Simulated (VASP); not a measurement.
# BaTiO3: cell size against the level of theory, part 2 of 4

Which functional gives the lattice of BaTiO3 as experiment finds it, and is a dearer one worth its cost? The start is a cell from a database of measured crystal structures.

VASP 6.6.1, plane waves and PAW; the level of theory is named at each step.

So far. Step 2 (Relaxation with LDA): It ends with a largest force of 0.007 eV/Å and a pressure of 0.04 GPa. The volume lies -3.4 % from that of the database's start, which holds the thermal and zero-point expansion of its experiment. LDA is known to overbind. The conventional cell has a = 3.943 and c = 3.992 Å.

The database entry behind the starting cell differs from later determinations by our own check (c/a about 0.6 % short), so it need not match the best structure at ambient conditions.

### 3. Relaxation with PBEsol

This step: PBEsol; plane waves and PAW (Ba_sv, Ti_sv, O) (VASP 6.6.1).

PBEsol restores the gradient expansion of exchange and is tuned for the cells of solids.

Contents of INCAR:

```
SYSTEM = BaTiO3
PREC = Accurate
ENCUT = 560
EDIFF = 1E-06
NELM = 100
ISMEAR = -1
SIGMA = 0.05
LREAL = .FALSE.
ALGO = Normal
GGA = PS
NBANDS = 26
LASPH = .TRUE.
LORBIT = 11
LWAVE = .FALSE.
LCHARG = .FALSE.
KPAR = 4
IBRION = 2
NSW = 60
ISIF = 3
EDIFFG = -0.01
```

Contents of POSCAR:

```
BaTiO3
1.0
    3.9998000000      0.0000000000      0.0000000000
    0.0000000000      3.9998000000      0.0000000000
    0.0000000000      0.0000000000      4.0180000000
Ba Ti O
1 1 3
Direct
    0.0000000000      0.0000000000      0.0000000000
    0.5000000000      0.5000000000      0.4900000000
    0.5000000000      0.5000000000      0.0190000000
    0.5000000000      0.0000000000      0.5170000000
    0.0000000000      0.5000000000      0.5170000000
```

Contents of KPOINTS:

```
Automatic mesh
0
Gamma
6 6 6
0 0 0
```

PAW data sets: Ba_sv, Ti_sv and O (PBE family, release 64).

The run is started by

```
> mpirun -np 4 vasp_std
```

The program printed:

```text
[banner, memory and clock lines left out]
running    4 mpi-ranks, on    1 nodes
 distrk:  each k-point on    1 cores,    4 groups
 distr:  one band on    1 cores,    1 groups

 POSCAR found type information on POSCAR BaTiO
 POSCAR found :  3 types and       5 ions
 [... a notice as in an earlier step ...]

 LDA part: xc-table for (Slater+PW92), standard interpolation
 POSCAR, INCAR and KPOINTS ok, starting setup
 FFT: planning ... GRIDC
 FFT: planning ... GRID_SOFT
 FFT: planning ... GRID
 WAVECAR not read
 entering main loop
       N       E                     dE             d eps       ncg     rms          rms(c)
DAV:   1     0.458353578625E+03    0.45835E+03   -0.21866E+04  2080   0.175E+03
DAV:   2    -0.565848036653E+01   -0.46401E+03   -0.44840E+03  2526   0.468E+02
DAV:   3    -0.500713614953E+02   -0.44413E+02   -0.44098E+02  2878   0.141E+02
DAV:   4    -0.521725214670E+02   -0.21012E+01   -0.20979E+01  3064   0.269E+01
DAV:   5    -0.522414755056E+02   -0.68954E-01   -0.68936E-01  2874   0.362E+00    0.227E+01
DAV:   6    -0.422288016620E+02    0.10013E+02   -0.60622E+01  3026   0.704E+01    0.988E+00
DAV:   7    -0.421604579015E+02    0.68344E-01   -0.10262E+01  2724   0.230E+01    0.658E+00
DAV:   8    -0.419833253238E+02    0.17713E+00   -0.10739E+00  2666   0.957E+00    0.261E+00
DAV:   9    -0.420037522730E+02   -0.20427E-01   -0.23164E-01  2762   0.307E+00    0.112E+00
DAV:  10    -0.419924677588E+02    0.11285E-01   -0.93375E-02  2704   0.270E+00    0.499E-01
DAV:  11    -0.419897258395E+02    0.27419E-02   -0.14760E-02  3112   0.964E-01    0.906E-02
DAV:  12    -0.419895968231E+02    0.12902E-03   -0.96163E-04  2366   0.302E-01    0.379E-02
DAV:  13    -0.419895973854E+02   -0.56232E-06   -0.32131E-04  2998   0.169E-01    0.401E-02
DAV:  14    -0.419895727879E+02    0.24597E-04   -0.95399E-05  2374   0.650E-02    0.114E-02
DAV:  15    -0.419895710942E+02    0.16938E-05   -0.16815E-05  2868   0.282E-02    0.317E-03
DAV:  16    -0.419895713047E+02   -0.21048E-06   -0.18530E-06  1656   0.139E-02
   1 F= -.41989571E+02 E0= -.41989571E+02  d E =-.419896E+02
 curvature:   0.00 expect dE= 0.000E+00 dE for cont linesearch  0.000E+00
 trial: gam= 0.00000 g(F)=  0.763E-02 g(S)=  0.202E-01 ort = 0.000E+00 (trialstep = 0.100E+01)
 search vector abs. value=  0.278E-01
 bond charge predicted
       N       E                     dE             d eps       ncg     rms          rms(c)
DAV:   1    -0.421277394054E+02   -0.13817E+00   -0.63689E+00  2398   0.245E+01    0.328E+00
DAV:   2    -0.420112781075E+02    0.11646E+00   -0.48657E-01  2540   0.596E+00    0.121E+00
DAV:   3    -0.419900762331E+02    0.21202E-01   -0.13454E-01  2406   0.231E+00    0.240E-01
DAV:   4    -0.419913261233E+02   -0.12499E-02   -0.24795E-02  2658   0.798E-01    0.249E-01
DAV:   5    -0.419916544641E+02   -0.32834E-03   -0.18425E-03  3050   0.355E-01    0.159E-01
DAV:   6    -0.419927487944E+02   -0.10943E-02   -0.19794E-03  2926   0.238E-01    0.903E-02
DAV:   7    -0.419930275189E+02   -0.27872E-03   -0.72208E-04  3086   0.162E-01    0.149E-02
DAV:   8    -0.419930349226E+02   -0.74037E-05   -0.45205E-05  2572   0.397E-02    0.103E-02
DAV:   9    -0.419930385193E+02   -0.35968E-05   -0.73162E-06  2872   0.174E-02    0.267E-03
DAV:  10    -0.419930386583E+02   -0.13899E-06   -0.11759E-06  1642   0.690E-03
   2 F= -.41993039E+02 E0= -.41993039E+02  d E =-.346735E-02
[... from here on, the cycles between the ionic steps are left out ...]
   3 F= -.41997723E+02 E0= -.41997723E+02  d E =-.815163E-02
   4 F= -.42000483E+02 E0= -.42000483E+02  d E =-.276050E-02
   5 F= -.42001893E+02 E0= -.42001893E+02  d E =-.416968E-02
   6 F= -.42002044E+02 E0= -.42002044E+02  d E =-.432112E-02
   7 F= -.42003025E+02 E0= -.42003025E+02  d E =-.980602E-03
   8 F= -.42003501E+02 E0= -.42003501E+02  d E =-.145736E-02
   9 F= -.42003922E+02 E0= -.42003922E+02  d E =-.420465E-03
  10 F= -.42003923E+02 E0= -.42003923E+02  d E =-.421557E-03
  11 F= -.42004156E+02 E0= -.42004156E+02  d E =-.233124E-03
  12 F= -.42004237E+02 E0= -.42004237E+02  d E =-.314216E-03
 curvature:  -1.42 expect dE=-0.119E-03 dE for cont linesearch -0.927E-07
 trial: gam= 0.26245 g(F)=  0.447E-04 g(S)=  0.396E-04 ort =-0.626E-05 (trialstep = 0.101E+01)
 search vector abs. value=  0.122E-03
 bond charge predicted
       N       E                     dE             d eps       ncg     rms          rms(c)
DAV:   1    -0.420043318257E+02   -0.94381E-04   -0.24052E-02  2080   0.121E+00    0.753E-02
DAV:   2    -0.420043093485E+02    0.22477E-04   -0.95241E-04  2554   0.253E-01    0.421E-02
DAV:   3    -0.420042902184E+02    0.19130E-04   -0.11416E-04  2724   0.738E-02    0.195E-02
DAV:   4    -0.420042842551E+02    0.59632E-05   -0.29515E-05  3170   0.496E-02    0.114E-02
DAV:   5    -0.420042838134E+02    0.44173E-06   -0.39399E-06  2462   0.167E-02
  13 F= -.42004284E+02 E0= -.42004284E+02  d E =-.466313E-04
 trial-energy change:   -0.000047  1 .order   -0.000050   -0.000084   -0.000016
 step:   1.2568(harm=  1.2568)  dis= 0.00210  next Energy=   -42.004289 (dE=-0.520E-04)
 reached required accuracy - stopping structural energy minimisation
```

Wall time 1.8 min (4 MPI ranks of Intel Xeon Platinum 8488C (Sapphire Rapids), shared host); peak memory 0.95 GiB.

Parts of OUTCAR (step 3):

```text
The static configuration has the point symmetry C_4v.

 Found     40 irreducible k-points:

   NELECT =      40.0000    total number of electrons

 E-fermi :   4.7023

 k-point     1 :       0.0000    0.0000    0.0000
  band No.  band energies     occupation
    ...
     16       2.3419      2.00000
     17       2.5468      2.00000
     18       3.2661      2.00000
     19       3.3824      2.00000
     20       3.3824      2.00000
     21       5.5777      0.00000
     22       5.9803      0.00000
     23       5.9803      0.00000
     24       7.9585      0.00000
     25       8.0685      0.00000
    ...

 k-point     2 :       0.1667    0.0000    0.0000
  band No.  band energies     occupation
    ...
     16       2.1198      2.00000
     17       2.3855      2.00000
     18       2.8287      2.00000
     19       3.1129      2.00000
     20       3.2429      2.00000
     21       5.9829      0.00000
     22       6.1423      0.00000
     23       6.2302      0.00000
     24       8.0397      0.00000
     25       8.6511      0.00000
    ...

  Total        0.0164079      0.0164079     -0.0054166      0.0000000      0.0000000      0.0000000
  in kB        0.4105206      0.4105206     -0.1355227      0.0000000      0.0000000      0.0000000
  external PRESSURE =       0.2285062 kB  Pullay stress =       0.0000000 kB

  energy-cutoff  :      560.00
  volume of cell :       64.04
      direct lattice vectors                 reciprocal lattice vectors
     3.967212687  0.000000000  0.000000000     0.252066143  0.000000000  0.000000000
     0.000000000  3.967212687  0.000000000     0.000000000  0.252066143 -0.000000000
     0.000000000  0.000000000  4.068706308     0.000000000 -0.000000000  0.245778369

 POSITION                                       TOTAL-FORCE (eV/Angst)
 -----------------------------------------------------------------------------------
      3.96721      0.00000      4.06189         0.000000      0.000000      0.000947
      1.98361      1.98361      1.96015        -0.000000     -0.000000     -0.005017
      1.98361      1.98361      0.11924         0.000000      0.000000      0.003483
      1.98361      0.00000      2.10272         0.000000      0.000000      0.000293
      3.96721      1.98361      2.10272         0.000000      0.000000      0.000293
 -----------------------------------------------------------------------------------
    total drift:                                0.000000     -0.000000      0.000185

  FREE ENERGIE OF THE ION-ELECTRON SYSTEM (eV)
  ---------------------------------------------------
  free  energy   TOTEN  =       -42.0042838134 eV

  energy  without entropy=      -42.0042838123  energy(sigma->0) =      -42.00428381

 total charge
# of ion       s       p       d       tot
------------------------------------------
    1        2.003   5.634   0.339   7.976
    2        2.223   6.283   1.772  10.278
    3        1.561   3.450   0.000   5.011
    4        1.556   3.453   0.000   5.010
    5        1.556   3.453   0.000   5.010
--------------------------------------------------
tot          8.900  22.274   2.111  33.285

[... 8 parts as in an earlier step ...]

[... 5 further parts left out ...]
```

CONTCAR:

```
BaTiO3
   1.00000000000000
     3.9672126868775539    0.0000000000000000    0.0000000000000000
     0.0000000000000000    3.9672126868775539    0.0000000000000000
     0.0000000000000000    0.0000000000000000    4.0687063080540655
  Ba              Ti              O
     1     1     3
Direct
     1.0000000000000000    0.0000000000000000    0.9983247299925149
     0.5000000000000000    0.5000000000000000    0.4817617393540236
     0.5000000000000000    0.5000000000000000    0.0293071959222133
     0.5000000000000000    0.0000000000000000    0.5168031673656274
     1.0000000000000000    0.5000000000000000    0.5168031673656274
```

The PAW data sets were made with PBE, which is usual practice but a small mismatch for other functionals.

The steps of the relaxation:

```csv
step,energy less that of the first step (eV),largest force (eV/Å),pressure (GPa),volume (Å³)
1,0.0000,0.3255,-2.03,64.28
2,-0.0035,0.0376,2.50,62.78
3,-0.0082,0.1429,0.49,63.41
4,-0.0109,0.0834,0.33,63.55
5,-0.0123,0.0954,0.10,63.82
6,-0.0125,0.0937,0.12,63.76
7,-0.0135,0.0561,-0.10,63.90
8,-0.0139,0.0659,-0.38,64.09
9,-0.0144,0.0569,0.13,63.95
10,-0.0144,0.0575,0.11,63.95
11,-0.0146,0.0337,0.07,63.98
12,-0.0147,0.0265,0.03,64.00
13,-0.0147,0.0050,0.02,64.04
```

```csv
"conventional cell, symmetrised",before,after,change
a (Å),4.000,3.967,-0.8 %
b (Å),4.000,3.967,-0.8 %
c (Å),4.018,4.069,+1.3 %
volume (Å³/atom),12.86,12.81,-0.4 %
```

The atoms that moved most (Å, as changes of fractional coordinates times the final cell):

```csv
atom,dx,dy,dz,length
O3,0.000,0.000,0.042,0.042
Ti2,0.000,0.000,-0.034,0.034
Ba1,0.000,0.000,-0.007,0.007
```

The relaxed structure:

```xyz
5
Lattice="3.9672 0.0000 0.0000 0.0000 3.9672 0.0000 0.0000 0.0000 4.0687" Properties=species:S:1:pos:R:3 pbc="T T T"
Ba    0.0000    0.0000   -0.0068
Ti    1.9836    1.9836    1.9601
O     1.9836    1.9836    0.1192
O     1.9836    0.0000    2.1027
O     0.0000    1.9836    2.1027
```

Numbers from this step:

```yaml
free_energy_toten: -42.00 eV
fermi_energy: 4.702 eV
pressure: 0.02285 GPa
scf_cycles_over_all_ionic_steps: 98
gap_on_the_k_mesh: 1.764 eV
least_direct_gap_on_the_k_mesh: 2.195 eV
```

It ends at 12.81 Å³/atom, -0.4 % from the start, with 0.02 GPa left. The conventional cell has a = 3.967 and c = 4.069 Å.

### 4. Relaxation with PBE

This step: PBE; plane waves and PAW (Ba_sv, Ti_sv, O) (VASP 6.6.1).

PBE, the usual starting point, adds the gradient of the density.

INCAR, as its differences from that of step 3:

```diff
@@ -9,3 +9,3 @@
 ALGO = Normal
-GGA = PS
+GGA = PE
 NBANDS = 26
```

POSCAR is that of step 3.

KPOINTS is that of step 3.

The run is started by

```
> mpirun -np 4 vasp_std
```

The program printed:

```text
[banner, memory and clock lines left out]
running    4 mpi-ranks, on    1 nodes
[...]
LDA part: xc-table for (Slater+PW92), standard interpolation
 POSCAR, INCAR and KPOINTS ok, starting setup
[...]
entering main loop
       N       E                     dE             d eps       ncg     rms          rms(c)
DAV:   1     0.463002056720E+03    0.46300E+03   -0.21931E+04  2080   0.175E+03
DAV:   2    -0.460842314299E+01   -0.46761E+03   -0.45153E+03  2534   0.470E+02
DAV:   3    -0.487722444233E+02   -0.44164E+02   -0.43861E+02  2872   0.141E+02
DAV:   4    -0.508207006492E+02   -0.20485E+01   -0.20456E+01  3096   0.265E+01
[...]
DAV:  15    -0.399843238419E+02   -0.13301E-05   -0.16179E-05  2850   0.382E-02    0.124E-02
DAV:  16    -0.399843221864E+02    0.16555E-05   -0.78021E-06  2568   0.292E-02    0.317E-03
DAV:  17    -0.399843221487E+02    0.37685E-07   -0.92924E-07  1688   0.107E-02
   1 F= -.39984322E+02 E0= -.39984322E+02  d E =-.399843E+02
[... from here on, the cycles between the ionic steps are left out ...]
   2 F= -.39998026E+02 E0= -.39998026E+02  d E =-.137037E-01
   3 F= -.40009640E+02 E0= -.40009640E+02  d E =-.253176E-01
   4 F= -.40019441E+02 E0= -.40019441E+02  d E =-.980136E-02
   5 F= -.40025996E+02 E0= -.40025996E+02  d E =-.163559E-01
   6 F= -.40031781E+02 E0= -.40031781E+02  d E =-.578486E-02
   7 F= -.40035763E+02 E0= -.40035763E+02  d E =-.976729E-02
   8 F= -.40039554E+02 E0= -.40039554E+02  d E =-.379095E-02
   9 F= -.40039846E+02 E0= -.40039846E+02  d E =-.408337E-02
  10 F= -.40041963E+02 E0= -.40041963E+02  d E =-.211690E-02
  11 F= -.40042432E+02 E0= -.40042432E+02  d E =-.258580E-02
  12 F= -.40042611E+02 E0= -.40042611E+02  d E =-.178865E-03
  13 F= -.40042650E+02 E0= -.40042650E+02  d E =-.217721E-03
  14 F= -.40042800E+02 E0= -.40042800E+02  d E =-.150376E-03
  15 F= -.40042807E+02 E0= -.40042807E+02  d E =-.156889E-03
  16 F= -.40042806E+02 E0= -.40042806E+02  d E =-.156508E-03
  17 F= -.40042853E+02 E0= -.40042853E+02  d E =-.466481E-04
  18 F= -.40042925E+02 E0= -.40042925E+02  d E =-.119052E-03
[...]
reached required accuracy - stopping structural energy minimisation
```

The job ended after 2.5 min (4 MPI ranks; peak memory 0.97 GiB).

Parts of OUTCAR (step 4):

```text
  Total       -0.0161299     -0.0161299      0.0091598      0.0000000      0.0000000      0.0000000
  in kB       -0.3829398     -0.3829398      0.2174626      0.0000000      0.0000000      0.0000000
  external PRESSURE =      -0.1828056 kB  Pullay stress =       0.0000000 kB

 POSITION                                       TOTAL-FORCE (eV/Angst)
 -----------------------------------------------------------------------------------
      0.00000     -0.00000      4.18409         0.000000      0.000000     -0.006240
      1.99878      1.99878      1.99226         0.000000      0.000000     -0.003459
      1.99878      1.99878      0.17642         0.000000      0.000000     -0.003004
      1.99878     -0.00000      2.19315         0.000000     -0.000000      0.006352
      0.00000      1.99878      2.19315         0.000000     -0.000000      0.006352
 -----------------------------------------------------------------------------------
    total drift:                                0.000000     -0.000000      0.000947

  FREE ENERGIE OF THE ION-ELECTRON SYSTEM (eV)
  ---------------------------------------------------
  free  energy   TOTEN  =       -40.0429254115 eV

  energy  without entropy=      -40.0429254103  energy(sigma->0) =      -40.04292541

[... 2 parts as in an earlier step ...]

[... 2 further parts left out ...]
[key lines of the parts left out:]
E-fermi :   4.5704
```

Step by step:

```csv
step,energy less that of the first step (eV),largest force (eV/Å),pressure (GPa),volume (Å³)
1,0.0000,0.2757,4.16,64.28
2,-0.0137,0.4641,-3.25,67.44
3,-0.0253,0.3804,-0.42,66.13
4,-0.0351,0.2319,-0.16,66.25
5,-0.0417,0.1365,0.46,66.43
6,-0.0475,0.1271,0.11,66.80
7,-0.0514,0.1807,-0.42,67.54
8,-0.0552,0.1387,0.03,67.26
9,-0.0555,0.1220,0.22,67.16
10,-0.0576,0.0743,0.20,67.22
11,-0.0581,0.0545,0.18,67.27
12,-0.0583,0.0630,-0.27,67.47
13,-0.0583,0.0531,-0.15,67.41
14,-0.0585,0.0185,0.05,67.37
15,-0.0585,0.0164,0.04,67.37
16,-0.0585,0.0162,0.03,67.38
17,-0.0585,0.0131,0.02,67.40
18,-0.0586,0.0064,-0.02,67.49
```

```csv
"conventional cell, symmetrised",before,after,change
a (Å),4.000,3.998,-0.1 %
b (Å),4.000,3.998,-0.1 %
c (Å),4.018,4.223,+5.1 %
volume (Å³/atom),12.86,13.50,+5.0 %
```

The atoms that moved most (Å, as changes of fractional coordinates times the final cell):

```csv
atom,dx,dy,dz,length
O3,0.000,0.000,0.096,0.096
Ti2,0.000,0.000,-0.077,0.077
Ba1,0.000,0.000,-0.039,0.039
O4,0.000,0.000,0.010,0.010
O5,0.000,0.000,0.010,0.010
```

Final coordinates:

```
Ba Ti O
1.0
     3.99756    0.00000    0.00000
     0.00000    3.99756    0.00000
     0.00000    0.00000    4.22299
Ba Ti O
1 1 3
Direct
  0.00000 0.00000 0.99079
  0.50000 0.50000 0.47177
  0.50000 0.50000 0.04178
  0.50000 0.00000 0.51934
  0.00000 0.50000 0.51934
```

It ends at 13.50 Å³/atom, +5.0 % from the start, with -0.02 GPa left. The conventional cell has a = 3.998 and c = 4.223 Å.

(Part 2 of 4 ends here.)

[Lines on the potential files, build, host, timing and source positions are cut from VASP's logs without a mark.]

[Logs are printed without paths, hosts, clocks, repeated set-up lines and the standing remarks that a program may print on its own settings, such as how far it seeks lower states.]

[Hosts, paths, dates, database ids (printed as entryN), source tags and the programs' standing remarks are cut or masked in the printed files.]

[A measured line is paired with the nearest computed mode of its activity, which favours agreement.]

[In band tables of VASP the shares of atoms and orbitals are scaled to a sum of 1 inside the atoms' spheres.]
